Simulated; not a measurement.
What a change of settings does to a run on CuSe

The cell was built from the wurtzite type and relaxed in the same program, and has space group P6_3mc; it needn't be a known or the stable phase.

First run: DFT, PBE, all-electron PAW with datasets made for the crystal, scalar-relativistic.

Command: `dft run input.yaml --threads 1 --pin off --max-ram 3072MiB --backend cpu --events-out ev --progress --plain --runs-dir out` The run took 83 s on 1 thread of Arm Neoverse V2, on a shared host, peak memory 0.89 GiB.

```yaml
crystal:
  lattice:
    - [3.8127338858, 0.0, 0.0]
    - [-1.9063669429, 3.301924403, 0.0]
    - [0.0, 0.0, 6.6027996148]
  atoms:
    - { symbol: Cu, position: [0.3333333333, 0.6666666667, 0.0080084877] }
    - { symbol: Cu, position: [0.6666666667, 0.3333333333, 0.5080084877] }
    - { symbol: Se, position: [0.3333333333, 0.6666666667, 0.3679915123] }
    - { symbol: Se, position: [0.6666666667, 0.3333333333, 0.8679915123] }
kpoints:
  mp_grid: { grid: [10, 10, 5] }
  band_path:
    path:
      - [0.0, 0.0, 0.0]
      - [0.5, 0.0, 0.0]
      - [0.3333333333, 0.3333333333, 0.0]
      - [0.0, 0.0, 0.0]
      - [0.0, 0.0, 0.5]
      - [0.5, 0.0, 0.5]
      - [0.3333333333, 0.3333333333, 0.5]
      - [0.0, 0.0, 0.5]
      - [0.5, 0.0, 0.5]
    npoints: 8
scf:
  occupations: { method: fermi_dirac, width: 0.08 }
hamiltonian:
  xc: pbe
  pseudopotentials: { kind: all_electron, datasets: crystal }
output:
  forces: true
  stress: true
  eigenvalues: true
  efg: { contact_densities: true }
```

Result: converged; pressure 0.03 GPa; no gap on the k mesh; 14 SCF iterations.

The input is then changed:

```diff
@@ -10,5 +10,5 @@
     - { symbol: Se, position: [0.6666666667, 0.3333333333, 0.8679915123] }
 kpoints:
-  mp_grid: { grid: [10, 10, 5] }
+  mp_grid: { grid: [12, 12, 6] }
   band_path:
     path:
@@ -26,5 +26,5 @@
   occupations: { method: fermi_dirac, width: 0.08 }
 hamiltonian:
-  xc: pbe
+  xc: rpbe
   pseudopotentials: { kind: all_electron, datasets: crystal }
 output:
```

Question: Predict the outcome of the changed run.

Answer: It converged; pressure 2.56 GPa; largest force 0.012 eV/Å; no gap on the k mesh; 14 SCF iterations.
